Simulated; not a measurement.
TmHOs: a bulk modulus from differences

It was reached by relaxing an invented guess, and it needn't be the stable form of this composition.

Level of theory: DFT PBE, scalar-relativistic, plane waves, PAW, and for the lanthanide a 4f-in-core norm-conserving potential. Settings of the last relaxation (3-atom cell): 690 eV, 10×10×10 k points, Gaussian smearing of 0.10 eV, no spin polarisation.

```yaml
crystal:
  lattice:
    - [3.40879, 0.00000, 0.00000]
    - [0.00000, 3.40879, 0.00000]
    - [0.00000, 0.00000, 3.55116]
  atoms:
    - { symbol: Tm, position: [0.50000, 0.50000, 0.50000] }
    - { symbol: H, position: [0.00000, 0.00000, 0.50000] }
    - { symbol: Os, position: [0.00000, 0.00000, 0.00000] }
```

The cell was set to several volumes, with shape and atoms relaxed at each where symmetry leaves them free. Pressure is positive in compression, and energies count from the lowest row. No row has a gap on its mesh.

```
row  V (Å³/atom)  P (GPa)  ΔE (meV/atom)
  1       12.104    22.51          103.9
  2       12.517        ?              ?
  3       12.929     9.46           23.7
  4       13.342     4.45            5.8
  5       13.755     0.01            0.0
  6       14.167    -3.85            4.8
  7       14.580    -7.19           19.0
  8       15.130   -10.89           50.1
```

**Question.** Find B = −V·ΔP/ΔV from rows 4 and 6 and from rows 1 and 3, and from the two its slope B′ and its value B0 at zero pressure.

**Answer.** Rows 4 and 6 give −(13.342 + 14.167)/2 × (-3.85 − (4.45))/(14.167 − 13.342) = 138.4 GPa at a mean pressure of 0.30 GPa. Rows 1 and 3 give −(12.104 + 12.929)/2 × (9.46 − (22.51))/(12.929 − 12.104) = 198.0 GPa at a mean pressure of 15.99 GPa. So B′ = (198.0 − 138.4)/(15.99 − (0.30)) = 3.80 and B0 = 138.4 − 3.80 × (0.30) = 137.3 GPa. A third-order Birch–Murnaghan fit to all the energies gives B0 = 136.7 GPa and B′ = 3.7.

**Question.** Estimate the pressure and energy of row 2.

**Answer.** From row 5, V0 = 13.755 × (1 + (0.01)/137.3) = 13.756 Å³/atom. Murnaghan's form P = (B0/B′)·[(V0/V)^B′ − 1] gives (137.3/3.80) × [(13.756/12.517)^3.80 − 1] = 15.59 GPa; the computed pressure is 15.48 GPa, so the estimate is off by +0.11 GPa. The work of compression from row 3, with the mean of the two pressures, gives ΔE = 23.7 + (15.59 + 9.46)/2 × (12.929 − 12.517)/160.2 × 1000 = 55.9 meV/atom (1 eV/Å³ = 160.2 GPa); the computed value is 55.5 meV/atom.

These runs have no spin–orbit coupling, which can matter for Os. Trial moments died out on the coarse mesh, so the last step has no spin; another magnetic start might hold. All volumes keep the k mesh of the relaxed cell. A later test with randomly moved atoms came back to the same energy, though modes that don't fit the test's cell weren't probed.

The lanthanide is trivalent by construction, without f bands, f moments or other valences.

Wall time of the runs with 3 atoms in the input, where recorded: PBE single point, 18 s; PBE fixed-volume relaxation (7 runs), 62 s to 2.2 min each; PBE cell relaxation (2 runs), 50 s to 2.2 min each. They ran on one thread of Intel Xeon at 2.5 GHz (Skylake/Cascade Lake). Launch command: `dft run input.yaml --threads 1 --pin off --max-ram 2816MiB --backend cpu --events-out ev --progress --plain --runs-dir out`. The times give a sense of scale, and aren't a controlled comparison. The hosts were shared with other jobs. The program was a development build.
